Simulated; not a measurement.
# Phonon spectrum of ZnCdTe2

Theory: DFT PBE, scalar-relativistic, plane waves, PAW. Plane waves to 420 eV; Γ-centred k mesh 6×6×4; fixed occupations. No spin polarisation. Phonons by linear response, acoustic sum rule imposed.

The cell, relaxed at this level:
```xyz
4
Lattice="4.5109 0.0000 0.0000 0.0000 4.5109 0.0000 0.0000 0.0000 6.4372" Properties=species:S:1:pos:R:3 pbc="T T T"
Zn    2.2555    2.2555    3.2186
Cd    0.0000    0.0000    0.0000
Te    2.2555    0.0000    1.7367
Te    0.0000    2.2555    4.7005
```

The structure comes from a generated guess, relaxed at this level; another structure or a mixture of phases may lie lower. Spin–orbit coupling is left out, which matters for heavy elements. The q mesh is coarse, so values between its points are rough.

Force constants from linear response on a 2×2×1 q mesh.

(1) Is the structure dynamically stable on the q mesh?

(2) Give the frequencies (cm⁻¹) at the zone-boundary points of high symmetry (interpolated where a point lies off the q mesh).

Results:

(1) Yes, on this mesh: no mode is imaginary. Between the mesh points the interpolation dips to 15i cm⁻¹.

(2)
```csv
point,q,frequencies
X,0.000 0.500 0.000,37 43 55 55 97 99 136 136 153 154 156 160
M,0.500 0.500 0.000,37 43 43 53 123 129 137 137 143 148 157 157
Z,0.000 0.000 0.500,16i 16i 46 46 72 81 137 137 155 155 160 175
R,0.000 0.500 0.500,33 36 42 51 107 120 131 136 146 152 154 160
A,0.500 0.500 0.500,53 60 68 68 118 120 124 124 144 152 158 158
```

The PBE phonon run behind this needed 14 min of wall time on one thread of Intel Xeon at 2.7 GHz, with a peak memory of 1.7 GiB. Command: `dft run input.yaml --threads 1 --pin off --max-ram 2560MiB --backend cpu --events-out ev --progress --plain --runs-dir out`. The host was shared with other jobs. The program was a development build.
